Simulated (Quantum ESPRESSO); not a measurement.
BPt in Quantum ESPRESSO: the effect of dispersion

The system is BPt.

```xyz
2
Lattice="-1.6113 1.6113 2.2516 1.6113 -1.6113 2.2516 1.6113 1.6113 -2.2516" Properties=species:S:1:pos:R:3 pbc="T T T"
B     0.0000    0.0000    2.2516
Pt    0.0000    0.0000    0.0000
```

The cell was built by a generator and needn't be a form met in nature.

Alike in all runs:

- Program: Quantum ESPRESSO 7.5
- Task: phonons
- Potentials or basis: JTH 2.0 PBE
- Cutoff: 707 eV
- Density cutoff: 4245 eV
- k mesh: 8 × 8 × 8
- Occupations: cold, width 0.2 eV
- Spin: no spin polarisation

Each run relaxes the cell or the atoms first.

```csv
dispersion,functional,relaxed volume (Å³/atom),highest phonon frequency (cm⁻¹)
none,PBE,11.62,0
D2,PBE,11.18,0
D3(BJ) two-body,PBE,?,?
rVV10,rPW86PBE,11.96,-2
rev-vdW-DF2,rev-vdW-DF2,11.56,2
```

Problem. What does the run with dispersion D3(BJ) two-body give?

Solution. Relaxed volume 11.31 Å³/atom; highest phonon frequency 0 cm⁻¹.

Caveats: the mesh is thin for the phonons of a metal; some modes are imaginary; the cell relaxed to another space group than the one typed; pairwise dispersion overbinds metals, which lowers pressure and volume (some runs); the potentials were made for another functional, which shifts forces and pressure (some runs).

Run times: 5 timed runs behind this needed 5.7 to 9.4 min of wall time each (median 6.1 min), on one thread of Arm Neoverse V2. For example: PBE phonon run, 5.7 min; PBE+D2 phonon run, 5.7 min; rev-vdW-DF2 phonon run, 9.4 min. This isn't a like-for-like benchmark. The hosts were shared with other jobs.
